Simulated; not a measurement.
## ZnCdTe$_{2}$ (P3m1) at 2 levels of theory

One geometry, relaxed with PBE; plane waves with PAW potentials, scalar-relativistic. No spin polarisation. Gaps are the least over mesh and band path; pressure is positive in compression.

Space group P3m1 (No. 156). a = 4.510 Å, b = 4.510 Å, c = 7.452 Å, α = 90.00°, β = 90.00°, γ = 120.00°
```csv
atom,site,symmetry,x,y,z
Zn,1b,3m.,0.3333,0.6667,0.0038
Cd,1c,3m.,0.6667,0.3333,0.5098
Te,1b,3m.,0.3333,0.6667,0.3636
Te,1c,3m.,0.6667,0.3333,0.8928
```

| level | cutoff (eV) | k mesh | gap (eV) | pressure (GPa) |
| --- | --- | --- | --- | --- |
| PBE | 420 | 6×6×4 | 0.63 | 0.0 |

Q: What comes out on the same cell with LDA?

A:
| level | cutoff (eV) | k mesh | gap (eV) | pressure (GPa) |
| --- | --- | --- | --- | --- |
| LDA | 420 | 6×6×4 | 0.39 | -3.8 |

Spin-orbit coupling matters for the bands of heavy elements and is left out.

Another cell of ZnCdTe2 relaxed alike, in P-4m2, lies 13 meV/atom lower, so this cell isn't the stable form at this level.

The cell was found from a structure generator's guess, not taken from experiment.

Wall-clock times with 4 atoms in the input, where recorded: PBE cell relaxation (2 runs), 32 to 74 s each; PBE single point, 89 s; LDA single point, 91 s. They ran on one thread of Intel Xeon at 2.7 GHz. The times give a sense of scale, and aren't a controlled comparison. The hosts were shared with other jobs. The program was a development build.
